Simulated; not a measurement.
The elements of this relaxed trial crystal are hidden behind letters.

```
lattice vectors (Å)
   4.5241    0.0000    0.0000
  -2.2621    3.9180    0.0000
   0.0000    0.0000    7.4495
fractional positions
X 0.0000 0.0000 0.4867
X 0.6667 0.3333 0.0152
Z 0.0000 0.0000 0.8731
Q 0.6667 0.3333 0.3760
```

The calculation used an electronic-structure code, DFT PBE, scalar-relativistic, plane waves, PAW. Plane waves to 420 eV, a 12×12×6 mesh through Γ for the 4-atom cell and 0.10 eV Gaussian smearing; no spin polarisation.

```
Space group                                : P3m1 (No. 156)
Conventional cell                          : a = 4.524 Å, c = 7.450 Å
Volume per atom                            : 33.01 Å³
Density                                    : 5.36 g/cm³
Formation energy                           : −0.15 eV/atom
Gap on the 12×12×6 mesh of the 4-atom cell : 0 eV (the bands overlap slightly)
```

Energies are uncorrected and count from the elements' standard states at the same level.

Question: X is a p-block element of period 5, Z is a p-block element of period 5 and Q is a p-block element of period 4. Which elements are they?

Answer: X = In, Z = Sb, Q = As, so the formula is In2SbAs. Density times volume gives a mean mass of 5.36 × 33.01/1.6605 = 106.6 u per atom, and this set has 106.6 u. In on its first site has 3 As at 2.74 Å and 1 Sb at 2.88 Å; around Sb lie 4 In at 2.82–2.88 Å; As has 4 In at 2.69–2.74 Å; 1 more site not described. Other sets within the hints have nearly the same mass, so mass alone doesn't settle it; this one was computed.

Spin–orbit coupling, which can matter for Sb, is left out. The zero gap may come from the functional, which often closes small gaps. A later test with randomly moved atoms came back to the same energy, though modes that don't fit the test's cell weren't probed.

Wall time of the runs with 4 atoms in the input, where recorded: PBE single point, 11 s; PBE cell relaxation, 2.3 min. They ran on one thread of Arm Neoverse V1. Launch command: `dft run input.yaml --threads 1 --pin off --max-ram 3072MiB --backend cpu --events-out ev --progress --plain --runs-dir out`. Each time covers all that its run computed. The hosts were shared with other jobs. The program was a development build.
